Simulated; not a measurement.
# Two states of CoHN2

```xyz
8
Lattice="1.4525 2.5159 0.0000 -2.9051 3.3545 4.5310 1.4525 0.8386 4.5310" Properties=species:S:1:pos:R:3 pbc="T T T"
Co    0.0000    0.0000    0.0000
Co    0.0000    3.3545    4.5310
N     0.0000    1.6772    0.9755
N     0.0000    5.0317    5.5065
N     0.0000    1.6772    3.5555
N     0.0000    5.0317    8.0864
H     0.0000    1.6772    2.2655
H     0.0000    5.0317    6.7965
```

Method: PBEsol, with U_eff = 4.65 eV on Co d (all-electron-ortho-atomic projectors); PAW, plane waves to 420 eV, 6×6×6 Γ-centred mesh, fermi-dirac occupations (width 0.0413 eV), atoms fixed.

State A: Co1 up, Co2 down (collinear spin). State B: Co1 up, Co2 up (collinear spin).

Q: Compare the two self-consistent states.

A: State A is lower by 3.0 meV an atom at zero smearing. So small a gap isn't resolved on this mesh where a state is a metal.

```json
{"state": "A", "free energy (meV/atom)": "0.0", "largest moment in a small sphere (μB)": "1.17", "net moment (μB/cell)": "0.00", "gap on mesh (eV)": "metal", "pressure (GPa)": "-10.9", "largest force (eV/Å)": "0.13"}
{"state": "B", "free energy (meV/atom)": "2.9", "largest moment in a small sphere (μB)": "1.15", "net moment (μB/cell)": "1.82", "gap on mesh (eV)": "metal", "pressure (GPa)": "-10.6", "largest force (eV/Å)": "0.04"}
```

Origin: a known structure type with other elements, at an estimated volume, so it need not be a known compound. Caveats: another magnetic order, which this cell may not hold, can open a gap; the k mesh is coarse if the cell is a metal; atoms or cell far from equilibrium; the state breaks the symmetry of the cell.

Timing: of two timed runs behind this (inputs of 8 atoms), the shorter needed 2.3 min of wall time and the longer 2.6 min, on one thread (processor not recorded). The program was a development build.
